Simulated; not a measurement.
The calculation used an electronic-structure code, DFT PBE, scalar-relativistic, plane waves, PAW. Settings: cutoff 420 eV, Γ-centred meshes spaced at most about 0.3 Å⁻¹, and about 0.25 Å⁻¹ or finer for metals (2π included), Gaussian smearing. Spin is collinear.

Formation energies are uncorrected and refer to the elements' standard structures at the same level.

All energies are static (0 K, no zero-point motion). Larger cells and other orderings weren't all tried, so the list isn't exhaustive. The magnetic state reached may not be the lowest.

A search for Co₃Si₄Ru gave 4 distinct relaxed structures. Coordination counts Si atoms around Co and Ru (those within 1.25 times the shortest such distance or 1.15 times the sum of covalent radii, 1.27 where that leaves under three). Cells relaxed within their symmetry can be saddle points.

Task: What is the best candidate for Co₃Si₄Ru?

Result: The one with space group P4/mmm (No. 123), reached from: Ru/Co ordered on a cell of SiRu. It has a = 2.864 Å, c = 11.000 Å, 11.3 Å³/atom, no gap on the mesh, site moments summing to 0.15 μB/atom. Si on its first site is surrounded by 4 Co at 2.42 Å, 4 Ru at 2.52 Å, 1 Si at 2.66 Å and 5 Si at 2.86–3.00 Å; Si on its second site has 8 Co at 2.43 Å, 2 Si at 2.66–2.68 Å and 4 Si at 2.86 Å; Ru is surrounded by 8 Si at 2.52 Å, 2 Co at 2.82 Å and 4 Ru at 2.86 Å; Co on a site of symmetry 4mm has 8 Si at 2.42–2.43 Å, 1 Co at 2.68 Å, 1 Ru at 2.82 Å and 4 Co at 2.86 Å; 1 more site not described. Its energy over the elements is −0.44 eV/atom. It lies below the elements, which doesn't yet make it stable against other compounds or structures. An observed structure of this formula, if there is one, may be missing.

```
Si Ru Co
1.0
     2.86357    0.00000    0.00000
     0.00000    2.86357    0.00000
     0.00000    0.00000   11.00033
Si Ru Co
4 1 3
Direct
  0.50000 0.50000 0.86378
  0.50000 0.50000 0.13622
  0.50000 0.50000 0.37825
  0.50000 0.50000 0.62175
  0.00000 0.00000 0.00000
  0.00000 0.00000 0.74377
  0.00000 0.00000 0.25623
  0.00000 0.00000 0.50000
```

Task: How much higher is the P4/mmm structure with 11.4 Å³/atom and coordination Co 8, Ru 8 (reached from: Ru/Co ordered on a cell of SiRu)?

Result: 31 meV/atom. It has no gap on its mesh. It has parallel moments up to 0.5 μB.

Task: How much higher is the P4/mmm structure with 11.3 Å³/atom and coordination Co 8, Ru 8 (reached from: Ru/Co ordered on a cell of SiRu)?

Result: 11 meV/atom. It has no gap on its mesh. It has parallel moments up to 0.4 μB.

Some types were kept out of the candidates beforehand, so the set may lack a known form.
